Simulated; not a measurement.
# CdHgTe2 (ordered alloy on zincblende lattice): independent-particle optics

Aim: the dielectric function of CdHgTe2 (ordered alloy on zincblende lattice) in the independent-particle picture, and how it depends on the functional and on the gap. The runs, in order: optics with PBE on 4×4×4; optics with r2SCAN on 4×4×4.

Method: plane waves, PAW; no local fields, no excitons.

2 further runs of the same task are left out: 2 that didn't finish. Runs told in other sessions of the task aren't counted.

## Step 1: The structure to begin with

Symmetry: P-4m2, No. 115, tetragonal system. The conventional cell has a = 4.648 Å, b = 4.648 Å, c = 6.549 Å, α = 90.00°, β = 90.00°, γ = 90.00°. Cd (site symmetry -4m2) has 4 Te at 2.84 Å in its first shell of neighbours. Te (site symmetry 2mm) has 2 Cd at 2.84 Å and 2 Hg at 2.85 Å in its first shell of neighbours. Around Hg (site symmetry -4m2) lie 4 Te at 2.85 Å.

As a file:

```
Cd Te Hg
1.0
     4.64832    0.00000    0.00000
     0.00000    4.64832    0.00000
     0.00000    0.00000    6.54946
Cd Te Hg
1 2 1
Direct
  0.00000 0.00000 0.00000
  0.00000 0.50000 0.24886
  0.50000 0.00000 0.75114
  0.50000 0.50000 0.50000
```

The cell was relaxed beforehand with r2SCAN; those runs aren't shown. No run includes spin-orbit coupling, which matters for Hg, Te.

## Step 2: Optics, PBE

Contents of input.yaml:

```yaml
crystal:
  lattice:
    - [4.6483207012, 0.0, 0.0]
    - [0.0, 4.6483207012, 0.0]
    - [0.0, 0.0, 6.5494635397]
  atoms:
    - { symbol: Cd, position: [0.0, 0.0, 0.0] }
    - { symbol: Te, position: [0.0, 0.5, 0.2488625335] }
    - { symbol: Hg, position: [0.5, 0.5, 0.5] }
    - { symbol: Te, position: [0.5, 0.0, 0.7511374665] }
kpoints:
  mp_grid: { grid: [4, 4, 4] }
hamiltonian:
  xc: pbe
scf:
  occupations: { method: fermi_dirac, width: 0.02 }
output:
  optics:
    e_range: [0, 12]
    de: 0.05
    sigma: 0.1
    bands: { spectra_wanted_up_to: 12 }
```

Run with:

```bash
> dft run input.yaml --threads 4 --pin off --max-ram 3686MiB --backend cpu --events-out ev --progress --plain --runs-dir out
```

Log:

```text
Warning: RAYON_NUM_THREADS=4 ignored (pool sized by the plan → 4); use --threads N
Engine: dft, aarch64-unknown-linux-gnu
Pseudopotentials: kind: paw
Pseudopotential: Cd, paw, valence charge 20, recommended cutoff 420 eV (normal), Cd.paw
Pseudopotential: Te, paw, valence charge 16, recommended cutoff 420 eV (normal), Te.paw
Pseudopotential: Hg, paw, valence charge 20, recommended cutoff 420 eV (normal), Hg.paw
Functional definition: PBE
  parameter kappa = 0.804
  parameter beta = 0.06672455060314922
  exchange = pbe_x(kappa = kappa, mu = beta*pi^2/3)
  correlation = pbe_c(beta = beta)
Crystal: 4 atoms, lattice volume = 141.514 Å³
Basis set: ecut = 420 eV, 2757 PW (Γ)
Bands: 44, of which v1, the nominal top of the filled ones, is band 36 counted from 1 (35 counted from 0)
Symmetry: 8 space group operations
Space group: P-4m2 (ITA 115), of the structure as read, at distance tolerance 5.2e-5 Å
k-points: 18 of 64 (time reversal used)
Non-local potential: Cd, projectors of the file, l = 0: 3, l = 1: 2, l = 2: 2, l = 3: 1
Non-local potential: Te, projectors of the file, l = 0: 2, l = 1: 2, l = 2: 2, l = 3: 2
Non-local potential: Hg, projectors of the file, l = 0: 3, l = 1: 2, l = 2: 2, l = 3: 1
PAW form: soft (Blöchl's): semilocal exchange-correlation on the pseudo side does not see the compensation charge
PAW one-centre angular grid: Cd, 590 points (default); XC on 64 Gauss nodes
PAW one-centre angular grid: Te, 590 points (default); XC on 64 Gauss nodes
PAW one-centre angular grid: Hg, 590 points (default); XC on 64 Gauss nodes
Initial density: superposition of atomic densities (neutral atoms: chi_scale 0, normalization atom), corrected by the library's trained network
Initial wavefunctions: pseudopotential atomic-orbital guess
Functional: x = pbe(κ = 0.804, μ = 0.2195149727645171), c = pbe(β = 0.06672455060314922)
SCF iter   1: F=—  HF=-36029.001878 eV  |F-HF|=—  |Δ(HF+E_count)|=         —  Δρ=1.10e-3  dr2=3.34e-3  ethr=1.77e-3  ⟨swp⟩=7.9  Hψ=3264  notcnv=0  defer=3
preconditioner: auto → LDOS  [insulator: Δε(μ)=0.836 eV  Ē_g=10.812 eV  σ=0.020 eV  W_gap=0.66  n_scr=36 (ndim 8)  ℏωp=18.7 eV  f_vac=0.199  D(μ)=1.04/eV (n_scr^D=2)  ε∞_Penn≈4.0  β→1.0]
SCF iter   2: F=—  HF=-36029.002464 eV  |F-HF|=—  |Δ(HF+E_count)|=   5.86e-4  Δρ=5.06e-4  dr2=3.87e-4  ethr=4.64e-6  ⟨swp⟩=3.6  Hψ=1806  notcnv=0  defer=54
SCF iter   3: F=—  HF=-36029.002400 eV  |F-HF|=—  |Δ(HF+E_count)|=   6.41e-5  Δρ=2.08e-4  dr2=6.09e-5  ethr=5.38e-7  ⟨swp⟩=2.4  Hψ=1363  notcnv=0  defer=54
SCF iter   4: F=—  HF=-36029.002383 eV  |F-HF|=—  |Δ(HF+E_count)|=   1.73e-5  Δρ=3.29e-5  dr2=1.50e-6  ethr=8.45e-8  ⟨swp⟩=2.0  Hψ=1369  notcnv=0  defer=54
SCF iter   5: F=—  HF=-36029.002379 eV  |F-HF|=—  |Δ(HF+E_count)|=   3.43e-6  Δρ=1.25e-5  dr2=2.60e-7  ethr=2.09e-9  ⟨swp⟩=2.0  Hψ=1351  notcnv=0  defer=54
SCF iter   6: F=—  HF=-36029.002379 eV  |F-HF|=—  |Δ(HF+E_count)|=   6.82e-8  Δρ=3.59e-6  dr2=1.53e-8  ethr=3.61e-10  ⟨swp⟩=2.0  Hψ=1243  notcnv=0  defer=54
SCF iter   7: F=—  HF=-36029.002379 eV  |F-HF|=—  |Δ(HF+E_count)|=   1.88e-9  Δρ=1.15e-6  dr2=2.94e-9  ethr=2.12e-11  ⟨swp⟩=2.0  Hψ=1369  notcnv=0  defer=54
SCF iter   8: F=—  HF=-36029.002379 eV  |F-HF|=—  |Δ(HF+E_count)|=  2.76e-10  Δρ=1.42e-7  dr2=2.32e-11  ethr=4.09e-12  ⟨swp⟩=2.0  Hψ=1243  notcnv=0  defer=54
SCF iter   9: F=-36029.002379 eV  HF=-36029.002379 eV  |F-HF|=1.46e-11  |Δ(HF+E_count)|=  1.09e-10  Δρ=2.84e-8  dr2=8.81e-13  ethr=1.00e-12  ⟨swp⟩=8.9  Hψ=2513  notcnv=0
SCF 1 converged in 9 iterations: F = -36029.002379 eV  dr2 = 8.81e-13
NSCF: frozen V_eff on 18 k-points
Optics k sum: 0 of 18 k-points
[...]
output.optics: what the bands over the 72 summed would add to eps1, eps2 and the energy-loss function is held between a lower and an upper bound (9 Lanczos steps). eps1, eps2 and their loss function (loss_summed_bands) are given on every row as the summed bands alone make them. Along an axis, on a row where the two bounds hold the loss function to about 1 % of the greater of itself and 0.5 % of |1/eps|, its cell (loss_completed) is given, with the completed eps1 and eps2 that it is formed of (a cell that is left empty reads nan in the table and null in the record). The two bounds hold it so along every axis on all 240 rows up to 12.000 eV. The run works to bound the rows up to 12.000 eV and no higher ones: a peak of the loss function over that energy may be left empty with no warning. To have the run work for it, set output.optics.bands.spectra_wanted_up_to to a higher energy. perfect_screening_sum, loss_f_sum_n_eff and, beside carriers, perfect_screening_limit are those of loss_summed_bands: over the bounded function the two sums would run over rows that are not all bounded, and lack what the bands left out lay past the top of the energy grid. Bounded is said of the bands left out alone, which are those that the basis at basis.ecutwfc holds: it says nothing of that cutoff, of the k-point mesh, of what the sum inside its cells errs by (eps2_relative_error), of the factors of all_electron_strengths, nor of how far the SCF is converged. The bands left out are taken at the k-points, and what their mean over the points' cells stands off that by is in neither bound: the run's estimate of it, which the test of a row counts in, is 0.11 % of |eps| at the most among the values given; where the mean stood off by over 0.5 % the points' spread read 0.1 to 3 times that
SCF converged after 9 iterations
Free energy (F): -36029.002379 eV
Harris-Foulkes:  -36029.002379 eV  (|F-HF|=1.46e-11)
Internal energy: -36029.001180 eV  (E = F + TS)
E sigma→0 (E₀):  -36029.001779 eV
Entropy (-TS):   -0.001199 eV (-0.300 meV/atom)
Fermi energy:    7.478068 eV
--- Per-component energies (eV) ---
  E_band       = -1596.255814
  E_kinetic    = 1468.670230
  E_local      = -10409.388095  (includes V_loc(G=0)·N_el)
  E_nonlocal   = -514.508769
  E_hartree    = 5145.886829
  E_xc         = -645.064859
  E_vxc        = -691.281694  (∫ρ·V_xc dr)
  E_paw        = -23352.606864  (= ΣΔE_a)
  E_vpaw       = -1741.521681  (= ΣTr[D̂ρ^β])
  E_aug_tail   = 0.000525  (compensation charges beyond the density's cutoff)
  E_ewald      = -7721.990176
  E_smearing   = -0.001199  (= −TS)
  E_closure    = 0.000000  (closes the sum)
  Σ components = -36029.002379   (vs F -36029.002379, Δ=0.00e0)
--- Band table (eV; the first three rows and the last of 18) ---
  k-point 0: bands = ["-107.0392", "-94.7645", "-55.8273", "-55.8258", "-55.8258", "-55.4994", "-55.4960", "-55.4960", "-28.8071", "-28.8071", "-28.8048", "-28.8046", "-28.7834", "-28.7831", "-28.7831", "-28.7830", "-28.7767", "-28.7765", "-3.8460", "-3.2585", "-0.8264", "-0.8264", "-0.7070", "-0.6439", "-0.6304", "0.7429", "0.7429", "0.9193", "1.0858", "1.1034", "2.7933", "5.5419", "5.5419", "7.3618", "7.4590", "7.4665", "7.4665", "9.7927", "10.1222", "11.9452", "11.9452", "11.9499", "14.3869", "15.8223"]
  k-point 1: bands = ["-107.0392", "-94.7645", "-55.8273", "-55.8258", "-55.8258", "-55.4994", "-55.4960", "-55.4960", "-28.8071", "-28.8071", "-28.8048", "-28.8046", "-28.7833", "-28.7832", "-28.7832", "-28.7831", "-28.7766", "-28.7765", "-3.7654", "-3.3418", "-0.8253", "-0.8253", "-0.7066", "-0.6660", "-0.6438", "0.7333", "0.7333", "0.8786", "0.9974", "1.0856", "3.3009", "5.7579", "5.7579", "5.9630", "7.0919", "7.0919", "8.8319", "9.8655", "10.3685", "11.3221", "12.4935", "12.4935", "14.9362", "15.1802"]
  k-point 2: bands = ["-107.0392", "-94.7645", "-55.8273", "-55.8258", "-55.8258", "-55.4994", "-55.4960", "-55.4960", "-28.8071", "-28.8071", "-28.8048", "-28.8046", "-28.7832", "-28.7832", "-28.7831", "-28.7831", "-28.7766", "-28.7765", "-3.6084", "-3.5019", "-0.8241", "-0.8241", "-0.7102", "-0.6977", "-0.6437", "0.7239", "0.7239", "0.8034", "0.9672", "1.0855", "4.0794", "4.9574", "6.2317", "6.2317", "6.4806", "6.4806", "9.5170", "10.1429", "10.6481", "10.7254", "13.7276", "13.7276", "13.7702", "13.7702"]
  k-point 17: bands = ["-107.0392", "-94.7645", "-55.8273", "-55.8258", "-55.8258", "-55.4994", "-55.4961", "-55.4961", "-28.8075", "-28.8073", "-28.8042", "-28.8042", "-28.7834", "-28.7833", "-28.7833", "-28.7833", "-28.7760", "-28.7760", "-3.2612", "-3.2612", "-0.7521", "-0.7156", "-0.6555", "-0.5259", "-0.5259", "0.8924", "0.9174", "1.0247", "1.2721", "1.2721", "2.4580", "3.2257", "5.1665", "5.2341", "5.2341", "5.2506", "10.6827", "11.3981", "12.1481", "12.1481", "12.8950", "12.8950", "13.6695", "13.8750"]
```

It took 2.9 min on 4 threads of Arm Neoverse V2, shared host; peak memory 0.99 GiB.

From the head of optics.tsv:

```
# eps2_relative_error = 0.0016
# drude_weight_relative_error = 0.3935
# drude_damping_ev = 0e0
# drude_plasma_energy_squared_ev2(xx yy zz xy xz yz) = 0.017492 0.017492 0.013768 -0.000000 0.000000 0.000000
# drude_plasma_energy_ev(xx yy zz) = 0.132256 0.132256 0.117338
# f_sum_n_eff(xx yy zz) = 28.884949 28.884949 28.865018 of n_electrons = 72.000000
# n_bands = 72
# n_bands_set_by = photon_energy
# valid_up_to_ev = 19.765961
```

The dielectric function from optics.tsv (yy equals xx), one row in 6 (narrow peaks fall between the rows):

```tsv
E (eV)	ε₂ xx	ε₂ zz	ε₁ xx	ε₁ zz
0.05	1.17	1.05	10.03	11.11
0.35	3.37	3.26	13.12	13.05
0.65	3.20	3.14	12.28	12.20
0.95	3.37	3.31	12.21	12.11
1.25	3.85	3.79	12.69	12.54
1.55	5.32	5.12	14.46	14.15
1.85	12.62	12.03	13.14	13.01
2.15	10.70	10.26	6.29	6.58
2.45	8.29	7.99	5.52	6.02
2.75	7.82	7.56	5.22	5.86
3.05	6.87	7.42	4.98	5.80
3.35	6.56	7.50	5.64	6.27
3.65	7.28	9.07	6.92	6.93
3.95	9.56	9.57	5.13	0.15
4.25	12.02	7.39	5.48	5.00
4.55	11.88	12.23	0.77	3.53
4.85	8.34	8.92	-1.39	-1.09
5.15	6.41	6.53	-0.50	-0.52
5.45	6.30	6.32	1.04	1.15
5.75	9.80	9.77	0.16	-0.06
6.05	7.21	7.35	-3.15	-2.89
6.35	5.34	5.47	-3.25	-3.17
6.65	4.30	4.37	-2.81	-2.88
6.95	3.90	3.81	-2.66	-2.66
7.25	2.97	3.05	-2.89	-2.69
7.55	2.01	2.13	-2.01	-2.11
7.85	2.12	2.07	-1.61	-1.55
8.15	1.97	2.02	-1.27	-1.26
8.45	1.95	1.93	-1.08	-1.08
8.75	1.86	1.96	-1.25	-1.08
9.05	1.56	1.75	-1.01	-1.25
9.35	1.68	1.58	-0.97	-1.14
9.65	1.33	1.23	-1.10	-1.09
9.95	1.04	1.02	-0.83	-0.79
10.25	0.99	0.93	-0.61	-0.59
10.55	0.85	0.87	-0.48	-0.41
10.85	0.94	0.97	-0.21	-0.23
11.15	0.99	0.99	-0.32	-0.27
11.45	0.82	0.87	-0.26	-0.25
11.75	0.83	0.86	-0.09	-0.12
```

Tallest peaks of ε₂ (mean of the periodic axes): 13.0 at 1.90 eV, 11.2 at 4.35 eV, 12.0 at 4.55 eV.

[end of part 1 of 2]
